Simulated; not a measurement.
The elements of this relaxed trial crystal are hidden behind letters.

```
lattice vectors (Å)
   6.4701    0.0000    0.0000
  -3.2350    5.6033    0.0000
   0.0000    0.0000    2.9365
fractional positions
X 0.3333 0.6667 0.0000
X 0.6667 0.3333 0.0000
Z 0.3298 0.3298 0.0000
Z 0.6702 0.0000 0.0000
Z 0.0000 0.6702 0.0000
```

Level of theory: DFT PBE, scalar-relativistic, plane waves, PAW. Settings of the last relaxation (5-atom cell): 420 eV, 6×6×12 k points, Gaussian smearing of 0.10 eV, no spin polarisation.

- Space group: P-62m (No. 189)
- Conventional cell: a = 6.470 Å, c = 2.937 Å
- Volume per atom: 21.29 Å³
- Density: 3.98 g/cm³
- Energy over the elements: −0.27 eV/atom
- Gap on the 6×6×12 mesh of the 5-atom cell: 0 eV (a metal)

Energies are uncorrected and count from the elements' standard states at the same level.

Problem. X is an s-block element of period 2 and Z is a p-block element of period 4. Which elements are they?

Solution. X = Be, Z = Se, so the formula is Be2Se3. Density times volume gives a mean mass of 3.98 × 21.29/1.6605 = 51.0 u per atom, and this set has 51.0 u. Among the elements that the hints allow, noble gases aside, only these give it. Around Be lie 3 Se at 2.17 Å; Se is surrounded by 2 Be at 2.17 Å.

A structure relaxed within its symmetry needn't be a true minimum.

Wall-clock times with 5 atoms in the input, where recorded: PBE single point, 11 s; PBE cell relaxation (3 runs), 23 s to 5.3 min each. They ran on one thread of AMD EPYC (Zen 3). The times give a sense of scale, and aren't a controlled comparison. The hosts were shared with other jobs. The program was a development build.
